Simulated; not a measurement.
The cell below belongs to a search over invented structures; it isn't taken from experiment.

Input and command of a plane-wave DFT calculation:

```yaml
crystal:
  lattice:
    - [-3.425, 3.425, 6.34]
    - [3.425, -3.425, 6.34]
    - [3.425, 3.425, -6.34]
  atoms:
    - { symbol: Hf, position: [0.0, 0.0, 0.0] }
    - { symbol: Hf, position: [0.5, 0.5, 0.0] }
    - { symbol: Hf, position: [0.016, 0.184, 0.5] }
    - { symbol: Hf, position: [0.484, 0.984, 0.168] }
    - { symbol: Hf, position: [0.316, 0.484, 0.5] }
    - { symbol: Hf, position: [0.684, 0.516, 0.5] }
    - { symbol: Hf, position: [0.516, 0.016, 0.832] }
    - { symbol: Hf, position: [0.184, 0.684, 0.168] }
    - { symbol: Hf, position: [0.984, 0.816, 0.5] }
    - { symbol: Hf, position: [0.816, 0.316, 0.832] }
    - { symbol: Ge, position: [0.875, 0.375, 0.25] }
    - { symbol: Ge, position: [0.125, 0.625, 0.75] }
    - { symbol: Ge, position: [0.375, 0.125, 0.5] }
    - { symbol: Ge, position: [0.625, 0.875, 0.5] }
    - { symbol: Ge, position: [0.75, 0.75, 0.0] }
    - { symbol: Ge, position: [0.25, 0.25, 0.0] }
basis:
  ecutwfc: 420
kpoints:
  mp_grid: { grid: [4, 4, 4] }
hamiltonian:
  xc: pbe
scf:
  occupations: { method: gaussian, width: 0.2 }
  lower_state_search: "off"
output:
  forces: true
  stress: true
  eigenvalues: true
relax:
  adjacent_minimum: "off"
  f_tol: 0.08
  max_steps: 16
  cell: { stress_tol: 0.8 }
```

```bash
dft run input.yaml --threads 1 --pin off --max-ram 2560MiB --backend cpu --events-out ev --progress --plain --runs-dir out
```

Processor: AMD EPYC 9R45 96-Core Processor (Zen 5), 1 thread, on a host shared with other jobs.

Problem. How long does it run, and how much memory does it take?

Solution. About 3 min, peak memory 1.1 GiB. It solves 207 bands at 13 k points (after reduction by symmetry) with about 6057 plane waves (on the last cell), in 45 SCF iterations over 6 ionic steps.
